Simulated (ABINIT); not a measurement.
TiSe: single point with PBEsol

The system is TiSe.

```
Ti Se
1.0
     3.20359    0.00000    0.00000
     0.00000    3.20359    0.00000
     0.00000    0.00000    3.20359
Ti Se
1 1
Cartesian
  0.0000 0.0000 0.0000
  1.6018 1.6018 1.6018
```

The cell was built by a generator and needn't be a form met in nature.

* Program: ABINIT 10.8.3 (patched build)
* Task: single point
* Functional: PBEsol
* Potentials or basis: unnamed-code PAW PBE default generated set, frozen core
* Cutoff: 381 eV
* k mesh: 6 × 6 × 6
* Occupations: fermi-dirac, width 0.05 eV
* Spin: no spin polarisation

```yaml
Pressure: -5.3 GPa
Band_gap_on_the_k_mesh: none (metal or under the smearing width)
```

Levels at points of the mesh, in eV from the Fermi level:
| k point | band 11 | band 12 | band 13 | band 14 | band 15 | band 16 | band 17 | band 18 |
| --- | --- | --- | --- | --- | --- | --- | --- | --- |
| (0.00, 0.00, 0.00) | -1.99 | -1.99 | -1.85 | -1.85 | -1.85 | 1.12 | 1.12 | 1.12 |
| (0.50, 0.00, 0.00) | -8.15 | -2.72 | -2.72 | -1.14 | 1.31 | 1.89 | 3.41 | 3.41 |
| (0.50, 0.50, 0.00) | -6.17 | -6.17 | -2.06 | -0.22 | 0.05 | 0.05 | 0.75 | 2.05 |
| (0.50, 0.50, 0.50) | -6.44 | -6.44 | -6.44 | 2.12 | 2.12 | 2.19 | 2.19 | 2.19 |

Wall time 52 s on 1 thread of Arm Neoverse V1, on a shared host, peak memory 0.23 GiB.

Caveat: the PAW data sets were made with another functional, which shifts forces and pressure a little; the atomic spheres overlap.
